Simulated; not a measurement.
## Relaxing Ti3O

Method: DFT PBE, scalar-relativistic, plane waves, PAW. Cutoff 420 eV, Γ-centred k mesh, Gaussian smearing, no spin polarisation in the final step.

Ti3O was placed on the TiAl3 (D0_22) structure type (I4/mmm, No. 139), with O in place of Ti, Ti in place of Al, at a guessed volume.

```
Ti O
1.0
    -1.84452    1.84452    4.12022
     1.84452   -1.84452    4.12022
     1.84452    1.84452   -4.12022
Ti O
3 1
Cartesian
  0.0000 0.0000 4.1202
  1.8445 0.0000 2.0601
  0.0000 1.8445 2.0601
  0.0000 0.0000 0.0000
```

Cell and atoms relax at zero pressure; the relaxation can't lower the symmetry of the start.

The zero of energy is the elements' standard structures at the same level (O₂ as a molecule); no fitted shifts are applied.

(1) Which crystal results?

(2) What are its volume, energy, density and gap?

## Answers

(1) It keeps I4/mmm (No. 139). The result has the TiAl3 (D0_22) structure. Conventional cell: a = 3.342 Å, c = 10.165 Å. Ti on Wyckoff site b (1 atom of the primitive cell) is coordinated by 4 O at 2.36 Å; around Ti on Wyckoff site d (2 atoms of the primitive cell) lie 4 Ti at 2.36 Å; O has 4 Ti at 2.36 Å.

```
Ti O
1.0
    -1.67107    1.67107    5.08242
     1.67107   -1.67107    5.08242
     1.67107    1.67107   -5.08242
Ti O
3 1
Direct
  0.50000 0.50000 0.00000
  0.25000 0.75000 0.50000
  0.75000 0.25000 0.50000
  0.00000 0.00000 0.00000
```

(2) The volume per atom is 14.19 Å³, the density is 4.67 g/cm³ and the energy over the elements is -0.07 eV/atom. The gap on the 18×18×18 mesh is 0 eV (a metal).

The final run used a 18×18×18 mesh on its 4-atom cell and 0.10 eV smearing. The k mesh leaves about 4 meV/atom of noise in metals. Symmetry constrained the relaxation, so the result can be a saddle point.

Cost: 2 runs of about 22 core-minutes in all, on Arm Neoverse N1 (shared hosts).